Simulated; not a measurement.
Si₄Br₃ (P-3m1) at 2 levels of theory

One geometry, relaxed with PBE; plane waves with PAW potentials, scalar-relativistic. No spin polarisation. Gaps are the least over mesh and band path; pressure is positive in compression.

```
Si Br
1.0
     3.94774    0.00000    0.00000
    -1.97387    3.41885    0.00000
     0.00000    0.00000   29.69500
Si Br
8 6
Direct
  0.33333 0.66667 0.36318
  0.00000 0.00000 0.33904
  0.00000 0.00000 0.66096
  0.66667 0.33333 0.63682
  0.33333 0.66667 0.06504
  0.66667 0.33333 0.93496
  0.00000 0.00000 0.03996
  0.00000 0.00000 0.96004
  0.33333 0.66667 0.43891
  0.00000 0.00000 0.26331
  0.00000 0.00000 0.73669
  0.66667 0.33333 0.56109
  0.33333 0.66667 0.14070
  0.66667 0.33333 0.85930
```

```csv
level,cutoff (eV),k mesh,gap (eV),pressure (GPa)
PBE,420,12×12×1,1.02,0.0
```

Task: What comes out on the same cell with r2SCAN?

Result:
| level | cutoff (eV) | k mesh | gap (eV) | pressure (GPa) |
| --- | --- | --- | --- | --- |
| r2SCAN | 500 | 12×12×1 | 1.24 | -1.3 |

The cell holds layers, chains or molecules and no dispersion correction was added, so their binding is poorly described.

The structure comes from a proposed guess; another structure or a mixture of phases may lie lower.

Wall-clock times with 14 atoms in the input, where recorded: PBE cell relaxation (2 runs), 36 s to 3.2 min each; PBE single point, 5.1 min; r2SCAN single point, 9 min. They ran on one thread of Arm Neoverse V2. This isn't a like-for-like benchmark. The hosts were shared, and the program was a development build.
